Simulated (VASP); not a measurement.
Wanted: the native input for a VASP 6.6.1 run.

| Property | Result |
| --- | --- |
| Task | density of states |
| Functional | PBE |
| Potentials or basis | VASP PAW PBE potentials, release 64 (Mg, Zn, O) |
| Cutoff | 520 eV |
| k mesh | 6 × 6 × 6 |
| Occupations | gaussian, width 0.03 eV |
| Spin | no spin polarisation |
| k mesh for the DOS | 9 × 9 × 9 |
| Occupations for the DOS | tetrahedron |
| Further INCAR settings | ALGO = Fast; EDIFF = 1e-06 |

Mg2ZnO3:

```
Mg Zn O
1.0
     4.93612   -2.85094    0.00000
     4.93612    2.85094    0.00000
     0.00000    0.00000    5.21447
Mg Zn O
4 2 6
Direct
  0.83416 0.49881 0.49951
  0.49881 0.83416 0.99951
  0.16584 0.50119 0.99951
  0.50119 0.16584 0.49951
  0.16792 0.83208 0.49649
  0.83208 0.16792 0.99649
  0.50456 0.83249 0.38231
  0.16751 0.49544 0.38231
  0.83133 0.16867 0.38481
  0.83249 0.50456 0.88231
  0.49544 0.16751 0.88231
  0.16867 0.83133 0.88481
```

The cell was built by a generator and needn't be a form met in nature.

These files were run (other wordings do the same):

POSCAR

```
Mg2ZnO3
1.0
    4.9361200000     -2.8509400000      0.0000000000
    4.9361200000      2.8509400000      0.0000000000
    0.0000000000      0.0000000000      5.2144700000
Mg Zn O
4 2 6
Direct
    0.8341610000      0.4988120000      0.4995100000
    0.4988120000      0.8341610000      0.9995100000
    0.1658390000      0.5011880000      0.9995100000
    0.5011880000      0.1658390000      0.4995100000
    0.1679180000      0.8320820000      0.4964930000
    0.8320820000      0.1679180000      0.9964930000
    0.5045570000      0.8324910000      0.3823090000
    0.1675090000      0.4954430000      0.3823090000
    0.8313330000      0.1686670000      0.3848060000
    0.8324910000      0.5045570000      0.8823090000
    0.4954430000      0.1675090000      0.8823090000
    0.1686670000      0.8313330000      0.8848060000
```

INCAR.step1

```
PREC = Accurate ; ENCUT = 520
EDIFF = 1E-6 ; ISMEAR = 0
SIGMA = 0.03 ; LREAL = False
LASPH = True ; NELM = 100
ALGO = Fast ; ISIF = 2
LWAVE = False ; LCHARG = True
GGA = PE ; KPAR = 4
```

KPOINTS.step1

```
regular mesh
0
Gamma
  6 6 6
```

INCAR.step2

```
PREC = Accurate ; ENCUT = 520
EDIFF = 1E-6 ; ISMEAR = -5
SIGMA = 0.03 ; LREAL = False
LASPH = True ; NELM = 100
ALGO = Fast ; ISIF = 2
LWAVE = False ; LCHARG = False
GGA = PE ; LORBIT = 11
KPAR = 4 ; NEDOS = 2001
ICHARG = 11
```

KPOINTS.step2

```
regular mesh
0
Gamma
  9 9 9
```

Potentials or basis: VASP PAW PBE potentials, release 64 (Mg, Zn, O).

Command:

```sh
$ cat potpaw_PBE.64/Mg/POTCAR potpaw_PBE.64/Zn/POTCAR potpaw_PBE.64/O/POTCAR > POTCAR
$ cp INCAR.step1 INCAR
$ cp KPOINTS.step1 KPOINTS
$ mpirun -np 4 vasp_std > vasp.out
$ cp INCAR.step2 INCAR
$ cp KPOINTS.step2 KPOINTS
$ mpirun -np 4 vasp_std > vasp.out
```

Results of the run:

- Valence electrons inside the program's atomic spheres: Mg 0.42; Zn 10.79; O 5.06, 5.04

It took 4.6 min on 4 MPI ranks on Intel(R) Xeon(R) Platinum 8488C (Sapphire Rapids), with other jobs on the host, peak memory 0.69 GiB a rank.
